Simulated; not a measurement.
**What a trial cell of AuBr₃ relaxes into**

Level of theory: DFT PBE, scalar-relativistic, plane waves, PAW. Cutoff 420 eV, Γ-centred k mesh, Gaussian smearing, no spin polarisation in the final step.

The start puts AuBr₃ on the BiF3 (D0_3) structure type (Fm-3m, No. 225), with Au in place of Bi, Br in place of F, at a guessed volume.

```xyz
4
Lattice="0.0000 3.9436 3.9436 3.9436 0.0000 3.9436 3.9436 3.9436 0.0000" Properties=species:S:1:pos:R:3 pbc="T T T"
Au    0.0000    0.0000    0.0000
Br    3.9436    3.9436    3.9436
Br    1.9718    1.9718    1.9718
Br    5.9154    5.9154    5.9154
```

Steps on the 4×4×4 mesh (4 atoms). 6 of 6 steps are shown, and the free energy counts from the last. Trial steps that were taken back and renewals of the plane-wave basis can be among the rows.

```tsv
step	ΔF (meV/atom)	V (Å³/atom)	P (GPa)
1	123.6	30.67	-4.69
2	31.2	27.05	-3.16
3	5.8	23.12	2.05
4	-0.3	24.53	-0.47
5	-0.8	24.23	-0.02
6	0.0	24.23	-0.02
```

A final relaxation ran on a 12×12×12 mesh. The relaxed crystal, Fm-3m (No. 225):

```cif
data_structure
_symmetry_space_group_name_H-M 'Fm-3m'
_symmetry_Int_Tables_number 225
_cell_length_a 7.2960
_cell_length_b 7.2960
_cell_length_c 7.2960
_cell_angle_alpha 90.000
_cell_angle_beta 90.000
_cell_angle_gamma 90.000
_cell_volume 388.38
loop_
_atom_site_label
_atom_site_type_symbol
_atom_site_symmetry_multiplicity
_atom_site_Wyckoff_symbol
_atom_site_fract_x
_atom_site_fract_y
_atom_site_fract_z
_atom_site_occupancy
Au1 Au 4 a 0.00000 0.00000 0.00000 1
Br1 Br 4 b 0.50000 0.00000 0.00000 1
Br2 Br 8 c 0.25000 0.75000 0.75000 1
```

| Quantity | Value |
| --- | --- |
| Volume per atom | 24.27 Å³ |
| Density | 7.47 g/cm³ |
| Energy over the elements | 0.58 eV/atom |
| Gap on the 12×12×12 mesh | 0 eV (a metal) |

Energies over the elements count from the elements' standard structures at the same level, with no empirical corrections.

The final run used a 12×12×12 mesh on its 4-atom cell and 0.10 eV smearing. For metals, differences of a few meV/atom aren't resolved. Spin–orbit coupling is left out.

Symmetry constrained the relaxation, so the result can be a saddle point.

Cost: 3 runs of about 0.33 core-minutes in all, on Intel Xeon 6975P-C (Granite Rapids) (shared hosts).